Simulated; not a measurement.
Level of theory: DFT PBE, scalar-relativistic, plane waves, PAW. Settings: cutoff 420 eV, Γ-centred meshes spaced at most about 0.3 Å⁻¹, and about 0.25 Å⁻¹ or finer for metals (2π included), Gaussian smearing. No spin polarisation.

Temperature and zero-point effects are left out.

Two forms of TiAl4Ni3 were relaxed alike.

A.

```yaml
crystal:
  lattice:
    - [4.02883, 0.00000, 0.00000]
    - [0.00000, 4.02883, 0.00000]
    - [0.00000, 0.00000, 6.50511]
  atoms:
    - { symbol: Ti, position: [0.50000, 0.50000, 0.50000] }
    - { symbol: Al, position: [0.50000, 0.00000, 0.77165] }
    - { symbol: Al, position: [0.00000, 0.50000, 0.77165] }
    - { symbol: Al, position: [0.50000, 0.00000, 0.22835] }
    - { symbol: Al, position: [0.00000, 0.50000, 0.22835] }
    - { symbol: Ni, position: [0.00000, 0.00000, 0.00000] }
    - { symbol: Ni, position: [0.50000, 0.50000, 0.00000] }
    - { symbol: Ni, position: [0.00000, 0.00000, 0.50000] }
```

B.

```yaml
crystal:
  lattice:
    - [6.02571, 0.00000, 0.00000]
    - [0.00000, 6.02571, 0.00000]
    - [0.00000, 0.00000, 2.91858]
  atoms:
    - { symbol: Ti, position: [0.50000, 0.50000, 0.50000] }
    - { symbol: Al, position: [0.23495, 0.76505, 0.00000] }
    - { symbol: Al, position: [0.23495, 0.23495, 0.00000] }
    - { symbol: Al, position: [0.76505, 0.76505, 0.00000] }
    - { symbol: Al, position: [0.76505, 0.23495, 0.00000] }
    - { symbol: Ni, position: [0.50000, 0.00000, 0.50000] }
    - { symbol: Ni, position: [0.00000, 0.00000, 0.50000] }
    - { symbol: Ni, position: [0.00000, 0.50000, 0.50000] }
```

Problem. Which would you expect to be lower, and how large is the difference?

Solution. A is lower, by 22 meV/atom. A has space group P4/mmm (No. 123), 13.2 Å³/atom and no gap on its mesh; B has space group P4/mmm (No. 123), 13.2 Å³/atom and no gap. Counting all near atoms (those within 1.25 times the shortest distance at each site; a plus sign parts nearer from farther groups; a slash parts the counts of unlike sites), A has Ti 12+2, Al 13, Ni 8+4/12+2 and B has Ti 14, Al 12, Ni 8+6. Both come from invented guesses. The lowest form computed isn't among them: it has space group P4/mmm (No. 123), 13.1 Å³/atom and lies 70 meV/atom below the best shown.

The k mesh leaves some 4 meV/atom of noise in the energy of each metallic cell. Cells relaxed within their symmetry can be saddle points. Some candidate types were left out of the draw beforehand, so a known form may be missing.
